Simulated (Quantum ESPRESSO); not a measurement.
## GaAs (F-43m): zone-centre phonons

Aim: the zone-centre modes of GaAs (F-43m).

Method: DFT LDA, scalar-relativistic, plane waves, GBRV ultrasoft pseudopotentials, in Quantum ESPRESSO 7.5.

### Step 1. Starting point

It takes space group F-43m (No. 216, cubic). The conventional cell has a = 5.654 Å, b = 5.654 Å, c = 5.654 Å, α = 90.00°, β = 90.00°, γ = 90.00°. Ga has 4 As at 2.45 Å nearest. Nearest to As lie 4 Ga at 2.45 Å. Farther neighbours are not listed.

### Step 2. A first look

Before anything dear is run, a loose run with smearing shows whether this is a metal and how far the cell is from rest.

The input, probe.in:

```
 &control
    calculation='scf',
    prefix='x',
    outdir='./tmp',
    pseudo_dir='./pseudo',
    tprnfor=.true.,
    tstress=.true.,
    verbosity='high',
 /
 &system
    ibrav=2,
    celldm(1)=10.68394459,
    nat=2,
    ntyp=2,
    ecutwfc=50.0,
    ecutrho=400.0,
    occupations='smearing',
    smearing='gaussian',
    degauss=0.01,
 /
 &electrons
    conv_thr=1.0d-07,
    mixing_beta=0.7,
    electron_maxstep=100,
 /
ATOMIC_SPECIES
 Ga     69.7230  Ga.upf
 As     74.9216  As.upf
ATOMIC_POSITIONS crystal
 Ga     0.000000000   0.000000000   0.000000000
 As     0.250000000   0.250000000   0.250000000
K_POINTS automatic
 6 6 6 1 1 1
```

Command:

```sh
OMP_NUM_THREADS=1 mpirun -n 4 pw.x -nk 4 -in probe.in > probe.out
```

What it wrote:

```text
[banners, grids, parts of the stress and lines that vanish by symmetry left out]
Program PWSCF v.7.5
     bravais-lattice index     =            2
     lattice parameter (alat)  =      10.6839  a.u.
[...]
kinetic-energy cutoff     =      50.0000  Ry
     charge density cutoff     =     400.0000  Ry
     scf convergence threshold =      1.0E-07
[...]
Exchange-correlation= SLA  PZ   NOGX NOGC
                           (   1   1   0   0   0   0   0)
[...]
24 Sym. Ops. (no inversion) found
[...]
(     0          1          0      )
                  (     0          0          1      )
[...]
(  0.0000000  1.0000000  0.0000000 )
                  (  0.0000000  0.0000000  1.0000000 )
[...]
(     1          0         -1      )
                  (     0          0         -1      )
[...]
(  0.0000000  1.0000000  0.0000000 )
[...]
(    -1          0          1      )
                  (    -1          0          0      )
[...]
(  0.0000000  0.0000000  1.0000000 )
                  (  0.0000000 -1.0000000  0.0000000 )
[...]
number of k points=    28  Gaussian smearing, width (Ry)=  0.0100
[...]
End of self-consistent calculation
[...]
the Fermi energy is     7.3705 ev
!    total energy              =    -454.82700839 Ry
[...]
convergence has been achieved in  10 iterations
[...]
atom    1 type  1   force =     0.00000000    0.00000000    0.00000000
     atom    2 type  2   force =    -0.00000000   -0.00000000    0.00000000
[...]
Total force =     0.000000     Total SCF correction =     0.000000
[...]
total   stress  (Ry/bohr**3)                   (kbar)     P=      -22.16
[...]
XML data file, charge density, pseudopotentials, collected wavefunctions

   JOB DONE.
```

The job ended after 5.6 s (4 MPI ranks of Arm Neoverse V2, shared host).

Numbers from this step:

- volume per atom: 22.59 Å³
- pressure: -2.216 GPa
- gap on the k-mesh: 1.015 eV

A gap of 1.0 eV opens on this mesh, so the crystal is taken as an insulator; the start stands at -2.2 GPa.

### Step 3. Relaxing the cell and atoms

The relaxation runs at a cutoff a fifth above that of the response, since stress converges more slowly with the basis than frequencies do. Forces and stress are brought to rest with tight thresholds.

The input, relax.in:

```
 &control
    calculation='vc-relax',
    prefix='x',
    outdir='./tmp',
    pseudo_dir='./pseudo',
    tprnfor=.true.,
    tstress=.true.,
    forc_conv_thr=2.0d-05,
    etot_conv_thr=1.0d-07,
    nstep=40,
 /
 &system
    ibrav=2,
    celldm(1)=10.68394459,
    nat=2,
    ntyp=2,
    ecutwfc=60,
    ecutrho=480.0,
    occupations='fixed',
    nbnd=14,
 /
 &electrons
    conv_thr=1.0d-11,
    mixing_beta=0.7,
    electron_maxstep=100,
 /
 &ions
 /
 &cell
    press_conv_thr=0.2,
 /
ATOMIC_SPECIES
 Ga     69.7230  Ga.upf
 As     74.9216  As.upf
ATOMIC_POSITIONS crystal
 Ga     0.000000000   0.000000000   0.000000000
 As     0.250000000   0.250000000   0.250000000
K_POINTS automatic
 8 8 8 1 1 1
```

Command:

```sh
OMP_NUM_THREADS=1 mpirun -n 4 pw.x -nk 4 -in relax.in > relax.out
```

What it wrote:

```text
[banners, grids, parts of the stress and lines that vanish by symmetry left out]
[banner, memory and clock lines left out]
Program PWSCF v.7.5

[...]
kinetic-energy cutoff     =      60.0000  Ry
     charge density cutoff     =     480.0000  Ry
     scf convergence threshold =      1.0E-11
[...]
energy convergence thresh.=      1.0E-07
     force convergence thresh. =      2.0E-05
     press convergence thresh. =      2.0E-01
     Exchange-correlation= SLA  PZ   NOGX NOGC
                           (   1   1   0   0   0   0   0)
[...]
24 Sym. Ops. (no inversion) found
[...]
number of k points=    60
[...]
End of self-consistent calculation
[...]
highest occupied, lowest unoccupied level (ev):     6.9045    7.8467
!    total energy              =    -454.82753127 Ry
[...]
convergence has been achieved in  16 iterations
[...]
atom    1 type  1   force =     0.00000000    0.00000000    0.00000000
     atom    2 type  2   force =     0.00000000    0.00000000    0.00000000
     Total force =     0.000000     Total SCF correction =     0.000000
[...]
total   stress  (Ry/bohr**3)                   (kbar)     P=      -16.22
[...]
number of bfgs steps    =   0
[...]
CELL_PARAMETERS (alat= 10.68394459)
[...]
ATOMIC_POSITIONS (crystal)
Ga               0.0000000000        0.0000000000        0.0000000000
As               0.2500000000        0.2500000000        0.2500000000
[...]
New effective cutoffs (rho, wfc):  482.36   60.33
[...]
End of self-consistent calculation
[...]
highest occupied, lowest unoccupied level (ev):     7.0092    7.9754
!    total energy              =    -454.82775994 Ry
[...]
convergence has been achieved in   6 iterations
[...]
atom    1 type  1   force =     0.00000000   -0.00000000    0.00000000
     atom    2 type  2   force =     0.00000000    0.00000000    0.00000000
     Total force =     0.000000     Total SCF correction =     0.000000
[...]
total   stress  (Ry/bohr**3)                   (kbar)     P=      -10.73
[...]
number of bfgs steps    =   1
[...]
CELL_PARAMETERS (alat= 10.68394459)
[...]
ATOMIC_POSITIONS (crystal)
Ga               0.0000000000        0.0000000000       -0.0000000000
As               0.2500000000        0.2500000000        0.2500000000
[...]
New effective cutoffs (rho, wfc):  486.38   60.84
[...]
End of self-consistent calculation
[...]
highest occupied, lowest unoccupied level (ev):     7.1685    8.1714
!    total energy              =    -454.82791464 Ry
[...]
convergence has been achieved in   8 iterations
[...]
atom    1 type  1   force =    -0.00000000   -0.00000000    0.00000000
     atom    2 type  2   force =    -0.00000000    0.00000000   -0.00000000
     Total force =     0.000000     Total SCF correction =     0.000000
[...]
total   stress  (Ry/bohr**3)                   (kbar)     P=       -1.87
[...]
number of bfgs steps    =   2
[...]
CELL_PARAMETERS (alat= 10.68394459)
[...]
ATOMIC_POSITIONS (crystal)
[...]
New effective cutoffs (rho, wfc):  487.23   60.94
[...]
End of self-consistent calculation
[...]
highest occupied, lowest unoccupied level (ev):     7.2022    8.2129
!    total energy              =    -454.82791952 Ry
[...]
convergence has been achieved in   7 iterations
[...]
atom    1 type  1   force =     0.00000000    0.00000000   -0.00000000
     atom    2 type  2   force =    -0.00000000   -0.00000000    0.00000000
     Total force =     0.000000     Total SCF correction =     0.000000
[...]
total   stress  (Ry/bohr**3)                   (kbar)     P=        0.04
[...]
number of bfgs steps    =   3
[...]
small trust_radius: resetting bfgs history
[...]
CELL_PARAMETERS (alat= 10.68394459)
[...]
ATOMIC_POSITIONS (crystal)
[...]
New effective cutoffs (rho, wfc):  487.23   60.94
[...]
End of self-consistent calculation
[...]
highest occupied, lowest unoccupied level (ev):     7.2020    8.2126
!    total energy              =    -454.82791952 Ry
[...]
convergence has been achieved in   4 iterations
[...]
atom    1 type  1   force =     0.00000000    0.00000000    0.00000000
     atom    2 type  2   force =    -0.00000000   -0.00000000   -0.00000000
     Total force =     0.000000     Total SCF correction =     0.000000
[...]
total   stress  (Ry/bohr**3)                   (kbar)     P=        0.03
[...]
bfgs converged in   5 scf cycles and   4 bfgs steps
[...]
End of BFGS Geometry Optimization
     Final enthalpy           =    -454.8279195249 Ry
     File ./tmp/x.bfgs deleted, as requested
[...]
CELL_PARAMETERS (alat= 10.68394459)
[...]
ATOMIC_POSITIONS (crystal)
Ga              -0.0000000000        0.0000000000       -0.0000000000
As               0.2500000000        0.2500000000        0.2500000000
[...]
Final scf calculation at the relaxed structure.
[...]
kinetic-energy cutoff     =      60.0000  Ry
     charge density cutoff     =     480.0000  Ry
     scf convergence threshold =      1.0E-13
[...]
press convergence thresh. =      2.0E-01
     Exchange-correlation= SLA  PZ   NOGX NOGC
                           (   1   1   0   0   0   0   0)
[...]
24 Sym. Ops. (no inversion) found
[...]
number of k points=    60
[...]
c_bands:  1 eigenvalues not converged
     c_bands:  1 eigenvalues not converged
     c_bands:  1 eigenvalues not converged
     c_bands:  1 eigenvalues not converged
     c_bands:  1 eigenvalues not converged
[...]
End of self-consistent calculation
[...]
highest occupied, lowest unoccupied level (ev):     7.2020    8.2126
!    total energy              =    -454.82785929 Ry
[...]
convergence has been achieved in  19 iterations
[...]
atom    1 type  1   force =     0.00000000    0.00000000    0.00000000
     atom    2 type  2   force =    -0.00000000    0.00000000   -0.00000000
     Total force =     0.000000     Total SCF correction =     0.000000
[...]
total   stress  (Ry/bohr**3)                   (kbar)     P=        0.22
[...]
XML data file, charge density, pseudopotentials, collected wavefunctions
```

It took 70 s on 4 MPI ranks.

The steps of the relaxation:

| step | energy less that of the first step (eV) | largest force (eV/Å) | pressure (GPa) | volume (Å³) |
| --- | --- | --- | --- | --- |
| 1 | 0.0000 | 0.0000 | -1.62 | 45.18 |
| 2 | -0.0031 | 0.0000 | -1.07 | 44.81 |
| 3 | -0.0052 | 0.0000 | -0.19 | 44.25 |
| 4 | -0.0053 | 0.0000 | 0.00 | 44.14 |
| 5 | -0.0053 | 0.0000 | 0.00 | 44.14 |
| 6 | -0.0045 | 0.0000 | 0.02 | 44.14 |

| conventional cell, symmetrised | before | after | change |
| --- | --- | --- | --- |
| a (Å) | 5.654 | 5.610 | -0.8 % |
| b (Å) | 5.654 | 5.610 | -0.8 % |
| c (Å) | 5.654 | 5.610 | -0.8 % |
| volume (Å³/atom) | 22.59 | 22.07 | -2.3 % |

The relaxed structure:

```xyz
2
Lattice="-2.8049 0.0000 2.8049 0.0000 2.8049 2.8049 -2.8049 2.8049 0.0000" Properties=species:S:1:pos:R:3 pbc="T T T"
Ga    0.0000    0.0000    0.0000
As   -1.4025    1.4025    1.4025
```

The last row of the table of steps is pw.x's closing run on a basis chosen anew for the final cell, so its energy can jump.

Numbers from this step:

```yaml
volume_per_atom: 22.07 Å³
pressure: 0.02200 GPa
gap_on_the_k_mesh: 1.011 eV
```

The volume changes by -2.3 % from the cell with which this run began.

### Step 4. Ground state

The response is built on this ground state, so it is converged far tighter than an energy would need. With a gap, occupations are fixed, which also allows the response to an electric field.

The input, scf.in:

```
 &control
    calculation='scf',
    prefix='x',
    outdir='./tmp',
    pseudo_dir='./pseudo',
    tprnfor=.true.,
    tstress=.true.,
 /
 &system
    ibrav=2,
    celldm(1)=10.60113111,
    nat=2,
    ntyp=2,
    ecutwfc=50.0,
    ecutrho=400.0,
    occupations='fixed',
    nbnd=14,
 /
 &electrons
    conv_thr=1.0d-12,
    mixing_beta=0.7,
    electron_maxstep=100,
 /
ATOMIC_SPECIES
 Ga     69.7230  Ga.upf
 As     74.9216  As.upf
ATOMIC_POSITIONS crystal
 Ga     0.000000000   0.000000000   0.000000000
 As     0.250000000   0.250000000   0.250000000
K_POINTS automatic
 8 8 8 1 1 1
```

Command:

```sh
OMP_NUM_THREADS=1 mpirun -n 4 pw.x -nk 4 -in scf.in > scf.out
```

What it wrote:

```text
[banners, grids, parts of the stress and lines that vanish by symmetry left out]
[banner, memory and clock lines left out]
Program PWSCF v.7.5

[...]
kinetic-energy cutoff     =      50.0000  Ry
     charge density cutoff     =     400.0000  Ry
     scf convergence threshold =      1.0E-12
[...]
Exchange-correlation= SLA  PZ   NOGX NOGC
                           (   1   1   0   0   0   0   0)
[...]
24 Sym. Ops. (no inversion) found
[...]
number of k points=    60
[...]
End of self-consistent calculation
[...]
highest occupied, lowest unoccupied level (ev):     7.2026    8.2131
!    total energy              =    -454.82735590 Ry
[...]
convergence has been achieved in  16 iterations
[...]
atom    1 type  1   force =     0.00000000    0.00000000   -0.00000000
     atom    2 type  2   force =    -0.00000000    0.00000000   -0.00000000
     Total force =     0.000000     Total SCF correction =     0.000000
[...]
total   stress  (Ry/bohr**3)                   (kbar)     P=       -0.22
[...]
XML data file, charge density, pseudopotentials, collected wavefunctions
```

Elapsed: 12 s, on 4 MPI ranks.

Read from the output:

- pressure: -0.02200 GPa

The cell stands at -0.022 GPa, close enough for phonons.

(Continued in part 2 of 4.)

[Host names and launcher messages were left out of these logs when they were recorded.]

[Logs are printed without paths, hosts, clocks, repeated set-up lines and the standing remarks that a program may print on its own settings, such as how far it seeks lower states.]

[Hosts, paths, dates, database ids (printed as entryN), source tags and the programs' standing remarks are cut or masked in the printed files.]
